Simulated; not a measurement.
What a trial cell of RbCrP6 relaxes into

The calculation used DFT PBE, scalar-relativistic, plane waves, PAW. Cutoff 420 eV, Γ-centred k mesh, Gaussian smearing, no spin polarisation in the final step.

RbCrP6 was placed on the sites of a reported ZrTiF6 cell (Fm-3m, No. 225), with Rb in place of Zr, Cr in place of Ti, P in place of F, at a guessed volume.

```xyz
8
Lattice="0.0000 4.7206 4.7206 4.7206 0.0000 4.7206 4.7206 4.7206 0.0000" Properties=species:S:1:pos:R:3 pbc="T T T"
Rb    0.0000    0.0000    0.0000
Cr    4.7206    4.7206    4.7206
P     4.7206    4.7206    2.2959
P     4.7206    4.7206    7.1452
P     2.2959    4.7206    4.7206
P     7.1452    4.7206    4.7206
P     4.7206    2.2959    4.7206
P     4.7206    7.1452    4.7206
```

Cell and atoms relax at zero pressure; the relaxation can't lower the symmetry of the start. After a coarse first stage the cell is made exact in the group found at 0.06 Å.

Formation energies are uncorrected and refer to the elements' standard structures at the same level.

Question: Describe the relaxed structure.

Answer: It keeps Fm-3m (No. 225). Conventional cell: a = 11.048 Å. Rb is coordinated by 6 P at 3.36 Å; Cr is coordinated by 6 P at 2.16 Å; P has 1 Cr at 2.16 Å.

```xyz
8
Lattice="0.0000 5.5239 5.5239 5.5239 0.0000 5.5239 5.5239 5.5239 0.0000" Properties=species:S:1:pos:R:3 pbc="T T T"
Rb    0.0000    0.0000    0.0000
Cr    5.5239    5.5239    5.5239
P     5.5239    5.5239    3.3635
P     5.5239    5.5239    7.6844
P     3.3635    5.5239    5.5239
P     7.6844    5.5239    5.5239
P     5.5239    3.3635    5.5239
P     5.5239    7.6844    5.5239
```

Question: What are its volume, energy, density and gap?

Answer: The volume per atom is 42.14 Å³, the density is 1.59 g/cm³ and the energy over the elements is 1.08 eV/atom. The gap on the 6×6×6 mesh is 0 eV (a metal).

The final run used a 6×6×6 mesh on its 8-atom cell and 0.10 eV smearing. For metals, differences of a few meV/atom aren't resolved. Symmetry constrained the relaxation, so the result can be a saddle point.

Cost: 3 runs of about 3.5 core-minutes in all, on Oxide Virtual Turin-like Processor (Zen 5) (shared hosts).